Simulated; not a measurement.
# BeCd2Te3: which arrangement of Be and Cd?

The calculation used DFT PBE, scalar-relativistic, plane waves, PAW. All cells share a 420 eV cutoff and Γ-centred k meshes spaced at most about 0.3 Å⁻¹ (2π included). No spin polarisation.

These are static total energies at zero pressure. Each row is a relaxed arrangement of Be and Cd on shared sites of the zinc blende type. The column n gives the unlike atoms among the 12 nearest shared sites, averaged over those sites; energies count from the lowest row.

```tsv
row	space group	source	atoms	n (of 12)	V (Å³/atom)	gap on mesh (eV)	ΔE (meV/atom)
1	P3m1 (No. 156)	invented	6	4.00	31.56	1.03	61
2	I-4m2 (No. 119)	invented	6	5.33	31.26	1.10	?
3	Imm2 (No. 44)	invented	6	6.67	31.10	1.13	8
4	Cc (No. 9)	invented	12	6.67	30.96	1.27	0
```

The cell of row 2:

```xyz
6
Lattice="-2.1971 2.1971 9.7143 2.1971 -2.1971 9.7143 2.1971 2.1971 -9.7143" Properties=species:S:1:pos:R:3 pbc="T T T"
Be    0.0000    0.0000    0.0000
Cd    0.0000    0.0000   12.7928
Cd    0.0000    0.0000    6.6357
Te    0.0000    2.1971    4.8571
Te    2.1971    0.0000    8.4356
Te    2.1971    0.0000    1.2787
```

Question: Estimate the missing energy, and say where the row ranks.

Answer: 33 meV/atom, above row 3 and below row 1. The energy falls with n on the whole, though n alone doesn't fix it. Rows 3 and 4 share n and still differ by 8 meV/atom, so farther pairs, strain or a change of electronic state count too. Row 2: Be has 4 Te at 2.54 Å; Cd has 4 Te at 2.83–2.84 Å; Te on a site of symmetry -4m2 has 4 Cd at 2.83 Å; Te on a site of symmetry 2mm has 2 Be at 2.54 Å and 2 Cd at 2.84 Å.

These runs have no spin–orbit coupling, which can matter for Te. Kohn–Sham gaps at this level usually fall short of measured ones. The missing spin–orbit coupling can work the other way here. The lowest form computed is outside the table: Cmc2_1, 6 meV/atom below the lowest row. Only small cells were tried; in real samples the shared sites are often disordered. Some structure types and database cells were kept out of the candidates from the start, so a known form may be missing.
